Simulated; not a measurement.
Method: DFT PBE, scalar-relativistic, plane waves, PAW. All cells share a 420 eV cutoff and Γ-centred k meshes spaced at most about 0.3 Å⁻¹ (about 0.25 or finer for metals, 2π included). No spin polarisation in the final relaxations.

All energies are static (0 K, no zero-point motion). All come from trial cells, and lower structures may exist.

Question: Which of these relaxed structures of CaGeN is the lowest in energy?
A. Space group Pm (No. 6), monoclinic, a = 3.782 Å, b = 3.548 Å, c = 7.761 Å, β = 95.5°. Around Ca on its first site lie 1 N at 2.31 Å, 1 N at 2.64 Å, 2 Ge at 2.89 Å and 4 Ge at 3.24–3.25 Å; Ca on its second site is surrounded by 1 N at 2.39 Å, 4 N at 2.57–2.61 Å and 8 Ge at 3.12–3.30 Å; Ge on its first site has 3 N at 1.95–2.01 Å, 2 Ca at 2.89 Å, 2 Ca at 3.12 Å and 2 Ca at 3.30 Å; N on its first site has 2 Ge at 2.01 Å, 2 Ca at 2.31–2.39 Å and 1 Ca at 2.64 Å; 2 more sites not described.
B. Space group P4/nmm (No. 129), tetragonal, a = 3.596 Å, c = 7.446 Å. Ca has 5 N at 2.50–2.56 Å and 4 Ge at 3.17 Å; Ge is surrounded by 4 Ge at 2.54 Å, 4 N at 2.95 Å and 4 Ca at 3.17 Å; N is surrounded by 5 Ca at 2.50–2.56 Å and 4 Ge at 2.95 Å.
C. Space group Cm (No. 8), monoclinic, a = 14.491 Å, b = 3.208 Å, c = 5.242 Å, β = 107.0°. Ca on its first site has 2 N at 2.32–2.39 Å and 6 Ge at 3.09–3.17 Å; Ca on its second site is surrounded by 3 N at 2.30–2.40 Å, 1 Ge at 2.97 Å, 2 Ge at 3.19 Å, 2 Ca at 3.21 Å and 2 Ge at 3.65 Å; Ge on its first site is surrounded by 2 N at 2.05 Å, 1 Ge at 2.79 Å and 5 Ca at 2.97–3.10 Å; N on its first site has 2 Ge at 2.05 Å and 3 Ca at 2.39–2.40 Å; 2 more sites not described.
D. Space group P-6m2 (No. 187), hexagonal, a = 4.106 Å, c = 4.140 Å. Around Ca lie 3 N at 2.37 Å and 6 Ge at 3.15 Å; Ge is surrounded by 2 N at 2.07 Å and 6 Ca at 3.15 Å; N has 2 Ge at 2.07 Å and 3 Ca at 2.37 Å.

Answer: A. It has space group Pm (No. 6); the next, C, with space group Cm (No. 8), lies 59 meV/atom higher. Counting Ge or N atoms around Ca (for each partner element, those within 1.25 times its shortest distance or 1.15 times the sum of covalent radii, where it is the nearest in units of that sum or under 1.3; a plus sign parts groups by distance over the sum of covalent radii; a slash parts the counts of unlike sites), the lowest has Ca 8/13 and the next has Ca 6+2/8.

In P-6m2 an odd number of electrons in the primitive cell allows no gap without spin; a larger cell or a magnetic state could open one. Cells relaxed within their symmetry can be saddle points. The Cm cell of CaGeN came from shaking the P-6m2 one. Some candidate types were left out of the draw beforehand, so a known form may be missing.

Time and hardware: 4 of the runs behind this (PBE cell relaxation; inputs of 3 to 6 atoms) took 76 s to 11 min of wall time each, on one thread of AMD EPYC 7R43 (Zen 3) or AMD EPYC 9R45 (Zen 5). Launch command: `dft run input.yaml --threads 1 --pin off --max-ram 2560MiB --backend cpu --events-out ev --progress --plain --runs-dir out`. The hosts were shared, and the program was a development build.
